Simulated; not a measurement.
Space group P-3m1 (No. 164). a = 4.005 Å, b = 4.005 Å, c = 26.403 Å, α = 90.00°, β = 90.00°, γ = 120.00°
```json
{"atom": "Ge", "site": "2c", "symmetry": "3m.", "x": "0.0000", "y": "0.0000", "z": "0.5727"}
{"atom": "Ge", "site": "2d", "symmetry": "3m.", "x": "0.3333", "y": "0.6667", "z": "0.6993"}
{"atom": "Ge", "site": "2c", "symmetry": "3m.", "x": "0.0000", "y": "0.0000", "z": "0.6672"}
{"atom": "Ge", "site": "2d", "symmetry": "3m.", "x": "0.3333", "y": "0.6667", "z": "0.1739"}
{"atom": "Ge", "site": "2d", "symmetry": "3m.", "x": "0.6667", "y": "0.3333", "z": "0.2062"}
{"atom": "Ge", "site": "2c", "symmetry": "3m.", "x": "0.0000", "y": "0.0000", "z": "0.0472"}
{"atom": "Ge", "site": "2d", "symmetry": "3m.", "x": "0.3333", "y": "0.6667", "z": "0.0795"}
{"atom": "P", "site": "2d", "symmetry": "3m.", "x": "0.6667", "y": "0.3333", "z": "0.5377"}
```

Equation of state of this Ge7P structure (not necessarily the ground state), with shape and atoms relaxed at each volume where symmetry leaves them free. It has no gap at any of these volumes. Theory: DFT PBE, scalar-relativistic, plane waves, PAW.

Cutoff 420 eV; k points 12×12×2 on the computed 16-atom cell (Γ-centred); Gaussian smearing, width 0.01 eV; no spin polarisation.

| V (Å³/atom) | E − E(largest V) (meV/atom) | P (GPa) |
| --- | --- | --- |
| 20.175 | 64.78 | 10.24 |
| 20.863 | 28.10 | 6.95 |
| 21.551 | 4.35 | 4.20 |
| 22.238 | -8.55 | 1.89 |
| 22.926 | -12.49 | 0.01 |
| 23.614 | -9.06 | -1.54 |
| 24.302 | 0.00 | -2.48 |

Task: Fit a third-order Birch–Murnaghan equation, E = E0 + (9V0B0/16)·[(x − 1)³B0' + (x − 1)²(6 − 4x)] with x = (V0/V)^(2/3), to E(V).

Result: V0 = 22.94 Å³/atom, B0 = 56 GPa, B0' = 5.6.

The cell holds layers, chains or molecules and no dispersion correction was added, so their binding is poorly described. The smearing is narrow for a metal on this mesh.

The cell was found from a proposed guess, not taken from experiment.

Run times: of two of the runs behind this (PBE cell relaxation; inputs of 16 atoms), the shorter took 48 s of wall time and the longer 5.8 min, on one thread of Intel Xeon 6975P-C (Granite Rapids). Launch command: `dft run input.yaml --threads 1 --pin off --max-ram 2560MiB --backend cpu --events-out ev --progress --plain --runs-dir out`. The hosts were shared, and the program was a development build.
